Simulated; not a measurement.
Crystal: TePt.

```
CELL_PARAMETERS angstrom
3.95488 0.00000 0.00000
-1.97744 3.42502 0.00000
0.00000 0.00000 3.85976
ATOMIC_POSITIONS crystal
Pt 0.00000 0.00000 0.00000
Te 0.66667 0.33333 0.50000
```

Measurements of this composition are mostly on another form, of space group No. 166.

```yaml
Program: an electronic-structure code
Task: relaxation of cell and atoms
Functional: r2SCAN
Dispersion: D3(BJ)-ATM
Potentials_or_basis: built-in PAW
Cutoff: "500 eV (not typed: the program's choice for these potentials)"
k_mesh: 8 × 8 × 7
Occupations: fermi-dirac, width 0.05 eV
Spin: no spin polarisation
```

At the start: volume 26.14 Å³/atom.

**Question.** Where does the relaxation end?

**Answer.** It ends after 7 steps and the volume is 21.93 Å³/atom (-16.1 %); space group P-6m2 (No. 187, to 0.05 Å).

The path:
```tsv
step	energy change (eV)	largest force (eV/Å)	volume (Å³)
1	0.0000	0.0000	52.28
2	-0.4199	0.0000	46.42
3	-0.4689	0.0000	42.14
4	-0.4935	0.0000	43.98
5	-0.4943	0.0000	43.87
6	-0.4943	0.0000	43.87
7	-0.4932	0.0000	43.87
```

Final structure:
```
Pt Te
1.0
     3.81609    0.00000    0.00000
    -1.90805    3.30483    0.00000
     0.00000    0.00000    3.47833
Pt Te
1 1
Direct
  0.00000 0.00000 0.00000
  0.66667 0.33333 0.50000
```

Caveat: the volume moved by over 15 %; the plane-wave basis is chosen anew once the cell has moved, so the energies of steps on either side of that aren't comparable; pairwise dispersion overbinds metals, which lowers pressure and volume; the PAW data sets come from PBE, with cores solved anew for the run's functional, which leaves a small shift of forces and pressure.

Cost: the run behind this (2 atoms in its input) took 48 s of wall time on 2 threads of Arm Neoverse V1, with a peak memory of 0.5 GiB. The command was `dft run input.yaml --threads 2 --pin off --max-ram 5632MiB --backend cpu --events-out ev --progress --plain --runs-dir out`. The host was shared with other jobs. The program was a development build.
